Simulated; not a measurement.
## Ga₃As: from a trial structure to a relaxed crystal

These are results of DFT r2SCAN, scalar-relativistic, plane waves, PAW, not measurements.

The start puts Ga₃As on the Na3As structure type (P6_3/mmc, No. 194), with Ga in place of Na, at a guessed volume.

Input of the last, converged step (default PAW datasets):

```yaml
crystal:
  lattice:
    - [4.8481368371, 0.0, 0.0]
    - [-2.4240684186, 4.198609662, 0.0]
    - [0.0, 0.0, 8.4698147652]
  atoms:
    - { symbol: Ga, position: [0.0, 0.0, 0.25] }
    - { symbol: Ga, position: [0.0, 0.0, 0.75] }
    - { symbol: Ga, position: [0.3333333333, 0.6666666667, 0.5833] }
    - { symbol: Ga, position: [0.6666666667, 0.3333333333, 0.0833] }
    - { symbol: Ga, position: [0.3333333333, 0.6666666667, 0.9167] }
    - { symbol: Ga, position: [0.6666666667, 0.3333333333, 0.4167] }
    - { symbol: As, position: [0.3333333333, 0.6666666667, 0.25] }
    - { symbol: As, position: [0.6666666667, 0.3333333333, 0.75] }
basis:
  ecutwfc: 500
kpoints:
  mp_grid: { grid: [12, 12, 6] }
hamiltonian:
  xc: r2scan
scf:
  occupations: { method: gaussian, width: 0.1 }
output:
  forces: true
  stress: true
  eigenvalues: true
relax:
  adjacent_minimum: "off"
  f_tol: 0.01
  max_steps: 80
  cell: { stress_tol: 0.05 }
```

Launched as:

```bash
dft run input.yaml --threads 1 --pin off --max-ram 3072MiB --backend cpu --events-out ev --progress --plain --runs-dir out
```

Time: 11 min on 1 thread of Arm Neoverse V2, on a shared host, peak memory 1.2 GiB.

The program printed at the end:

```
SCF converged after 8 iterations
Free energy (F): -32468.334073 eV
Harris-Foulkes:  -32468.334073 eV  (|F-HF|=2.18e-11)
Internal energy: -32468.316665 eV  (E = F + TS)
E sigma→0 (E₀):  -32468.325369 eV
Entropy (-TS):   -0.017408 eV (-2.176 meV/atom)
Fermi energy:    9.442065 eV
--- Per-component energies (eV) ---
  E_band       = -794.538984
  E_kinetic    = 887.515997
  E_local      = -14498.100206  (includes V_loc(G=0)·N_el)
  E_nonlocal   = 1200.808693
  E_hartree    = 7086.643212
  E_xc         = -522.387271
  E_vxc        = -527.492865  (∫ρ·V_xc dr)
  E_paw        = -15690.151244  (= ΣΔE_a)
  E_vpaw       = -2060.098911  (= ΣTr[D̂ρ^β])
  E_aug_tail   = -0.000266  (compensation charges beyond the density's cutoff)
  E_vtau       = 29.541884  (kinetic-family band-sum trace: ∫τ·v_τ [+ j·A + Jᵃ·Aᵃ] dr)
  E_ewald      = -10925.812345
  E_core_change = -6.833235  (= ΣΔE_core)
  E_smearing   = -0.017408  (= −TS)
  E_closure    =  0.000000  (closes the sum)
  Σ components = -32468.334073   (vs F -32468.334073, Δ=0.00e0)
--- Forces (eV/Å), atoms counted from 1 ---
  atom   1  Ga     0.00000000     0.00000000     0.00000000
  atom   2  Ga     0.00000000     0.00000000     0.00000000
  atom   3  Ga     0.00000000     0.00000000    -0.00264156
  atom   4  Ga     0.00000000     0.00000000    -0.00264156
  atom   5  Ga     0.00000000     0.00000000     0.00264156
  atom   6  Ga     0.00000000     0.00000000     0.00264156
  atom   7  As     0.00000000     0.00000000     0.00000000
  atom   8  As     0.00000000     0.00000000     0.00000000
  max |Σ_I F_I| component: 1.71e-17 eV/Å
--- Stress (GPa, compression-positive) ---
       -0.018569       0.000000       0.000000
        0.000000      -0.018569       0.000000
        0.000000       0.000000      -0.008941
  P = ⅓ Tr σ = -0.0154 GPa (-0.154 kbar)
--- Relaxed structure (5 steps of the walk, 5 accepted, 1 SCFs on fresh bases) ---
  F+E_penalty+E_count = -32468.33407278 eV   max|allowed force component| = 2.642e-3 eV/Å   (the final SCF, on the basis selected at the relaxed cell)
  cell:  # Å, volume = 162.5060 Å³
    - [4.703458, 0.000000, 0.000000]
    - [-2.351729, 4.073314, 0.000000]
    - [0.000000, 0.000000, 8.482117]
  atoms:
    - { symbol: Ga, position: [0.000000, 0.000000, 0.25] }
    - { symbol: Ga, position: [0.000000, 0.000000, 0.750000] }
    - { symbol: Ga, position: [0.333333, 0.666667, 0.575574] }
    - { symbol: Ga, position: [0.666667, 0.333333, 0.075574] }
    - { symbol: Ga, position: [0.333333, 0.666667, 0.924426] }
    - { symbol: Ga, position: [0.666667, 0.333333, 0.424426] }
    - { symbol: As, position: [0.333333, 0.666667, 0.25] }
    - { symbol: As, position: [0.666667, 0.333333, 0.750000] }
```

Total energies depend on the potentials used, so only differences within one code and one set of settings carry meaning.

The result has space group P6_3/mmc (No. 194). Ga on Wyckoff site b (2 atoms of the primitive cell) is coordinated by 3 As at 2.72 Å and 6 Ga at 3.09 Å; around Ga on Wyckoff site f (4 atoms of the primitive cell) lie 1 As at 2.76 Å, 7 Ga at 2.96–3.09 Å and 3 As at 3.09 Å; As is coordinated by 5 Ga at 2.72–2.76 Å and 6 Ga at 3.09 Å.

Against the elements it lies at 0.31 eV/atom. Energies over the elements count from the elements' standard structures at the same level, with no empirical corrections.

For metals, differences of a few meV/atom aren't resolved.

Symmetry constrained the relaxation, so the result can be a saddle point.